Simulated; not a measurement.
# Ru, bcc: geometry optimisation

All numbers below come from DFT, PBE, plane waves (420 eV) with PAW, scalar-relativistic.

k-point mesh 15×15×15, Fermi-Dirac smearing 0.05 eV, starting moments 1.00 μB. Cell and atoms relax.

Starting structure:

```xyz
1
Lattice="-1.5020 1.5020 1.5020 1.5020 -1.5020 1.5020 1.5020 1.5020 -1.5020" Properties=species:S:1:pos:R:3 pbc="T T T"
Ru    0.0000    0.0000    0.0000
```

Question: What cell does the relaxation end in?

Answer: Im-3m with a = 3.053 Å; 14.23 Å³ per atom against 13.55 at the start (5.0 %).

Question: How much energy does the relaxation gain?

Answer: 30.7 meV per atom.

Path of the relaxation (the plane waves are chosen anew near the end, which can shift the energy a little):

| step | E − E(final) (meV/atom) | V (Å³/atom) | P (GPa) | max force (eV/Å) |
| --- | --- | --- | --- | --- |
| 0 | 30.72 | 13.555 | 15.30 | 0.000 |
| 1 | 22.45 | 14.853 | -10.81 | 0.000 |
| 2 | 0.49 | 14.286 | -1.09 | 0.000 |
| 3 | 0.27 | 14.230 | 0.01 | 0.000 |
| 4 | 0.00 | 14.230 | -0.02 | 0.000 |

Question: Which magnetic state does it end in?

Answer: non-magnetic.

A run of the PBE relaxation behind this needed 8.2 s (wall time) on 2 threads of Arm Neoverse V2, with a peak memory of 0.28 GiB. Launch command: `dft run input.yaml --threads 2 --pin off --max-ram 6144MiB --backend cpu --events-out ev --progress --plain --runs-dir out`. The host was shared, and the program was a development build.
